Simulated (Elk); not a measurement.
**Turning relativity up and down in Au (fcc type)**

```xyz
1
Lattice="0.0000 2.0231 2.0231 2.0231 0.0000 2.0231 2.0231 2.0231 0.0000" Properties=species:S:1:pos:R:3 pbc="T T T"
Au    0.0000    0.0000    0.0000
```

The cell is held at a set volume and isn't relaxed, so it needn't be at zero pressure.

Computed with Elk 11.2.3 (with local patches); functional LDA, with spin–orbit coupling. Settings: a Γ-centred 16×16×16 k mesh, Fermi–Dirac smearing of 0.082 eV, R·Kmax = 7.5, lmax = 8, sphere radii Au 2.50 bohr, no spin polarisation. Methods: all-electron APW+lo with Dirac cores.

Elk adds spin–orbit coupling in a second variation, which leaves splittings of heavy p states low (gaps of thallium halides came out 0.2 eV above those of Dirac's equation). Elk's basis wasn't converged run by run.

The speed of light is multiplied by the factor in the first column at a fixed cell: 100 is the non-relativistic limit, and factors under 1 make relativity stronger than in nature. Core levels are depths below the Fermi level (valence top where gapped); d and s states are counted within 12 eV under the Fermi level. The bcc partner has the same volume and radius and a 17×17×17 mesh; energies are extrapolated to zero smearing.

```csv
c/c0,"N(EF), interpolated DOS (states/eV/atom)",Au 5s (eV),Au 4p splitting (eV),centre of filled d (eV),filled s in the sphere (e),E(fcc) − E(bcc) (meV/atom),"sphere electrons − Z, Au"
1,0.29,105.9,97.30,-4.26,0.51,?,-1.535
2,0.25,86.7,19.84,-5.11,0.39,-45.5,-1.495
100,0.24,81.8,0.01,-5.45,0.36,-44.7,-1.481
```

Fill in "E(fcc) − E(bcc) (meV/atom)" for the row "1".

-58.6.

One more run gave N(EF), interpolated DOS (states/eV/atom) = 0.24, Au 5s (eV) = 83.9, Au 4p splitting (eV) = 8.53, centre of filled d (eV) = -5.30, filled s in the sphere (e) = 0.37, E(fcc) − E(bcc) (meV/atom) = -44.7, sphere electrons − Z, Au = -1.487. By which factor was the speed of light scaled?

3. The s level of the table deepens steadily as c falls, which places it among the rows.

How does the Au 4p splitting scale with c?

From c/c0 = 1 to 2 it falls from 97.30 to 19.84 eV, a power of c^-2.29. First-order theory gives c^−2; the excess comes from higher orders in (Z/c)², which pull the p1/2 state in.

Cost: 8 timed runs behind this took 3.6 to 4.3 min of wall time each (median 3.9 min), on one thread of Arm Neoverse N1. Launch command: `OMP_NUM_THREADS=1 elk`. The hosts were shared with other jobs.
